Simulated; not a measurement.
Theory: DFT PBE, scalar-relativistic, plane waves, PAW. Settings: cutoff 420 eV, Γ-centred meshes spaced at most about 0.3 Å⁻¹, and about 0.25 Å⁻¹ or finer for metals (2π included), Gaussian smearing. No spin polarisation.

Temperature and zero-point effects are left out.

**Question.** Order these relaxed structures of ZrGa2Se2 by energy, lowest first, with the energy over the lowest of them.
A.

Space group P-3m1 (No. 164). a = 3.678 Å, b = 3.678 Å, c = 10.073 Å, α = 90.00°, β = 90.00°, γ = 120.00°
```tsv
atom	site	symmetry	x	y	z
Zr	1a	-3m.	0.0000	0.0000	0.0000
Ga	2d	3m.	0.3333	0.6667	0.5898
Se	2d	3m.	0.6667	0.3333	0.8328
```

B.

Space group P6/mmm (No. 191). a = 4.904 Å, b = 4.904 Å, c = 5.514 Å, α = 90.00°, β = 90.00°, γ = 120.00°
```json
{"atom": "Zr", "site": "1a", "symmetry": "6/mmm", "x": "0.0000", "y": "0.0000", "z": "0.0000"}
{"atom": "Ga", "site": "2d", "symmetry": "-6m2", "x": "0.3333", "y": "0.6667", "z": "0.5000"}
{"atom": "Se", "site": "2c", "symmetry": "-6m2", "x": "0.3333", "y": "0.6667", "z": "0.0000"}
```

**Answer.** A (0 meV/atom), B (433 meV/atom). Counting Se atoms around Ga and Zr (those within 1.25 times the shortest such distance or 1.15 times the sum of covalent radii; the shortest distance is added where it is long for a bond): A has Zr 6, Ga 3 from 3.2 Å; B has Zr 6, Ga 2. Both come from invented guesses.

Cells relaxed within their symmetry can be saddle points. Some types were kept out of the candidates beforehand, so the set may lack a known form.
